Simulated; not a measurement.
# HfRh₃: relaxation

The command:

```bash
dft run input.yaml --threads 1 --pin off --max-ram 2560MiB --backend cpu --events-out ev --progress --plain --runs-dir out
```

The input file (plane waves):

```yaml
crystal:
  lattice:
    - [3.860113, 0.0, 0.0]
    - [0.0, 3.860113, 0.0]
    - [0.0, 0.0, 3.860113]
  atoms:
    - { symbol: Rh, position: [0.0, 0.5, 0.5] }
    - { symbol: Rh, position: [0.5, 0.0, 0.5] }
    - { symbol: Rh, position: [0.5, 0.5, 0.0] }
    - { symbol: Hf, position: [0.0, 0.0, 0.0] }
  symmetry: { tolerance: 0.0003 }
kpoints:
  mp_grid: { grid: [5, 5, 5], shift: [0.5, 0.5, 0.5] }
magnetization:
  spin_polarized: false
scf:
  occupations: { method: gaussian, width: 0.0633 }
hamiltonian:
  pseudopotentials: { kind: paw }
  xc: lda
basis:
  ecutwfc: 420
output:
  forces: true
  stress: true
  eigenvalues: true
  write_density: true
  write_potential: true
  elf: true
  volumetric_format: npy
relax:
  max_steps: 40
  cell: {}
```

Origin of the cell: a known structure type with other elements, at an estimated volume, so it need not be a known compound.

Output (shortened):

```
Pseudopotentials: kind: paw
Pseudopotential: Rh, paw, valence charge 17, recommended cutoff 420 eV (normal), Rh.paw
Pseudopotential: Hf, paw, valence charge 26, recommended cutoff 420 eV (normal), Hf.paw
Functional definition: SPW92
  exchange = slater_x
  correlation = pw_c
Crystal: 4 atoms, lattice volume = 57.518 Å³
Basis set: ecut = 420 eV, 1141 PW (Γ)
Bands: 47, of which v1, the nominal top of the filled ones, is band 39 counted from 1 (38 counted from 0)
Symmetry: 48 space group operations
Space group: Pm-3m (ITA 221), of the structure as read, at distance tolerance 1.2e-3 Å
k-points: 10 of 125
[… 4 lines left out …]
Initial density: superposition of atomic densities (neutral atoms: chi_scale 0, normalization atom), corrected by the library's trained network
Functional: x = slater, c = lda
SCF iter   1: F=—  HF=-34315.790725 eV  Δρ=1.66e-2  dr2=2.04e-1  defer=3
SCF iter   2: F=—  HF=-34315.771752 eV  Δρ=7.45e-3  dr2=4.81e-2  defer=12
SCF iter   3: F=—  HF=-34315.765564 eV  Δρ=1.77e-3  dr2=3.82e-3  defer=12
SCF iter   4: F=—  HF=-34315.764658 eV  Δρ=9.47e-4  dr2=7.32e-4  defer=12
SCF iter   5: F=—  HF=-34315.764362 eV  Δρ=3.55e-4  dr2=4.58e-5  defer=12
SCF iter   6: F=—  HF=-34315.764359 eV  Δρ=5.96e-5  dr2=1.33e-6  defer=12
SCF iter   7: F=-34315.764357 eV  HF=-34315.764357 eV  Δρ=5.93e-6  dr2=1.29e-8
relax step   1: F+E_penalty+E_count = -34315.764357 eV  Δ(F+E_penalty+E_count) = +0.000e0 eV  max|allowed force component| = 0.0 eV/Å  Δτ_max = 0.0000 Å  P = +0.895 GPa  Ω = 57.518 Å³  (7 SCF […]
relax step   2: F+E_penalty+E_count = -34315.763803 eV  Δ(F+E_penalty+E_count) = +5.544e-4 eV  max|allowed force component| = 0.0 eV/Å  Δτ_max = 0.0000 Å  P = -1.110 GPa  Ω = 57.958 Å³  energ […]
relax step   3: F+E_penalty+E_count = -34315.764792 eV  Δ(F+E_penalty+E_count) = -4.343e-4 eV  max|allowed force component| = 0.0 eV/Å  Δτ_max = 0.0000 Å  P = -0.007 GPa  Ω = 57.713 Å³  energ […]
relax step   4: F+E_penalty+E_count = -34315.764902 eV  Δ(F+E_penalty+E_count) = -1.109e-4 eV  max|allowed force component| = 0.0 eV/Å  Δτ_max = 0.0000 Å  P = -0.007 GPa  Ω = 57.713 Å³  stress off target by 6.55e-3 GPa […]
SCF 4 converged in 8 iterations: F = -34315.764902 eV  dr2 = 6.05e-16
basis re-selected at this cell: Δ(F+E_penalty+E_count) = -1.109e-4 eV, ΔP = +0.000 GPa vs the last step (what re-selecting the basis moved, of the pressure what is left beyond the Pulay corre […]
SCF converged after 8 iterations
Free energy (F): -34315.764902 eV
Harris-Foulkes:  -34315.764902 eV  (|F-HF|=0.00e0)
Internal energy: -34315.755929 eV  (E = F + TS)
E sigma→0 (E₀):  -34315.760416 eV
Entropy (-TS):   -0.008973 eV (-2.243 meV/atom)
Fermi energy:    23.307356 eV
--- Per-component energies (eV) ---
  E_band       = -58.197928
  E_kinetic    = 2155.941123
  E_local      = -9187.665801  (includes V_loc(G=0)·N_el)
  E_nonlocal   = -149.085999
  E_hartree    = 3821.515770
  E_xc         = -964.205006
  E_vxc        = -1107.282895  (∫ρ·V_xc dr)
  E_paw        = -17080.098851  (= ΣΔE_a)
  E_vpaw       = 586.861795  (= ΣTr[D̂ρ^β])
  E_aug_tail   = 0.002310  (compensation charges beyond the density's cutoff)
  E_ewald      = -12916.484165
  E_core_change = 4.324689  (= ΣΔE_core)
  E_smearing   = -0.008973  (= −TS)
  Σ components = -34315.764902   (vs F -34315.764902, Δ=0.00e0)
--- Forces (eV/Å), atoms counted from 1 ---
  atom   1  Rh    -0.000000    -0.000000     0.000000
  atom   2  Rh     0.000000    -0.000000     0.000000
  atom   3  Rh     0.000000     0.000000     0.000000
  atom   4  Hf     0.000000     0.000000    -0.000000
  max |Σ_I F_I| component: 0.0 eV/Å
--- Stress (GPa, compression-positive) ---
       -0.006548      -0.000000      -0.000000
       -0.000000      -0.006548       0.000000
       -0.000000       0.000000      -0.006548
  P = ⅓ Tr σ = -0.0065 GPa (-0.065 kbar)
--- Relaxed structure (3 steps of the walk, 2 accepted, 1 SCFs on fresh bases) ---
  F+E_penalty+E_count = -34315.764902 eV   max|allowed force component| = 0.0 eV/Å   (the final SCF, on the basis selected at the relaxed cell)
  cell:  # Å, volume = 57.7132 Å³
    - [3.864486, 0.0, 0.0]
    - [0.0, 3.864486, 0.0]
    - [0.0, 0.0, 3.864486]
  atoms:
    - { symbol: Rh, position: [0.0, 0.5, 0.5] }
    - { symbol: Rh, position: [0.5, 0.0, 0.5] }
    - { symbol: Rh, position: [0.5, 0.5, 0.0] }
    - { symbol: Hf, position: [0.0, 0.0, 0.0] }
```

Caveats: no moments, though an odd count or open d shells may carry them; no spin-orbit coupling, though heavy elements are present; the k mesh is coarse if the cell is a metal; the relaxation held the start's symmetry, so the end may be a saddle point.

It ran for 4.7 s of wall time on 1 CPU thread(s) of a shared host, from the program's own first density.
